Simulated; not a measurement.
# LaCu2 (AlB2 type): zero-pressure volume and bulk modulus with LDA

An exercise on one series of results from a longer session: the logs are not shown, and one member is left open.

Program: an electronic-structure code. Level of theory: DFT LDA, scalar-relativistic, plane waves, PAW. These are calculated values, not measurements.

2 further runs of the same task are left out: 1 that didn't finish, 1 set aside as unsound or not needed.

### Starting point

It takes space group P6/mmm (No. 191, hexagonal). Conventional cell: a = 4.356 Å, b = 4.356 Å, c = 3.790 Å, α = 90.00°, β = 90.00°, γ = 120.00°. Around La (site symmetry 6/mmm) lie 12 Cu at 3.15 Å. Cu (site symmetry -6m2) has 3 Cu at 2.51 Å as nearest neighbours.

Coordinates:

```
La Cu
1.0
     4.35555    0.00000    0.00000
    -2.17777    3.77201    0.00000
     0.00000    0.00000    3.79034
La Cu
1 2
Direct
  0.00000 0.00000 0.00000
  0.33333 0.66667 0.50000
  0.66667 0.33333 0.50000
```

An earlier run on this cell at PBE gave 0.40 GPa at 20.757 Å³/atom (8×8×6 mesh), metallic.

Set-up of the first run:

The input, input.yaml:

```yaml
crystal:
  lattice:
    - [4.3555451627, 0.0, 0.0]
    - [-2.1777725813, 3.7720127583, 0.0]
    - [0.0, 0.0, 3.7903431952]
  atoms:
    - { symbol: La, position: [0.0, 0.0, 0.0] }
    - { symbol: Cu, position: [0.3333333333, 0.6666666667, 0.5] }
    - { symbol: Cu, position: [0.6666666667, 0.3333333333, 0.5] }
basis:
  ecutwfc: 420
  ecutrho_ratio: 4
kpoints:
  mp_grid: { grid: [8, 8, 6] }
hamiltonian:
  xc: lda
scf:
  occupations: { method: gaussian, width: 0.05 }
output:
  forces: true
  stress: true
  eigenvalues: true
relax:
  f_tol: 0.02
  max_steps: 40
  cell: { stress_tol: 0.2, fix: [volume] }
```

Started as:

```bash
dft run input.yaml --threads 4 --pin off --max-ram 6144MiB --backend cpu --events-out ev --progress --plain --runs-dir out
```

Among the steps run: At the given cell; Stepping to 19.918 Å³/atom; Stepping to 19.056 Å³/atom; Stepping to 19.046 Å³/atom; Stepping to 18.094 Å³/atom; Stepping to 19.019 Å³/atom; Stepping to 18.994 Å³/atom; Volume × 0.98 of the new zero; Volume × 1.02 of the new zero; Volume × 0.96 of the new zero; Volume × 1.04 of the new zero.

One of the session's tables, all rows but one given; the rest of the session is left out.

It belongs to the step «Energy and pressure against volume». 

| volume (Å³/atom) | energy (meV/atom) | pressure (GPa) |
| --- | --- | --- |
| 18.234 | 8.83 | 3.77 |
| 18.614 | 2.27 | 1.85 |
| 18.994 | 0.00 | 0.11 |
| 19.374 | ? | ? |
| 19.754 | 7.00 | -2.95 |

Estimate the missing values for volume (Å³/atom) = 19.374.

Worked estimate for «energy (meV/atom)». A straight line through the neighbours (18.994, 0.00) and (19.754, 7.00) gives 0.00 + (7.00 − 0.00) × (19.374 − 18.994) / (19.754 − 18.994) = 3.50; a parabola fitted to 3 rows on both sides gives 1.58.

The run gave: energy (meV/atom): 1.69; pressure (GPa): -1.48. In «energy (meV/atom)» the line misses by +1.81 and the parabola by -0.11.

Wall-clock times with 3 atoms in the input, where recorded: LDA fixed-volume relaxation (11 runs), 4.1 to 6.5 s each; PBE fixed-volume relaxation, 13 s. They ran on 4 threads of Arm Neoverse V1. The times give a sense of scale, and aren't a controlled comparison. The hosts were shared with other jobs. The program was a development build.
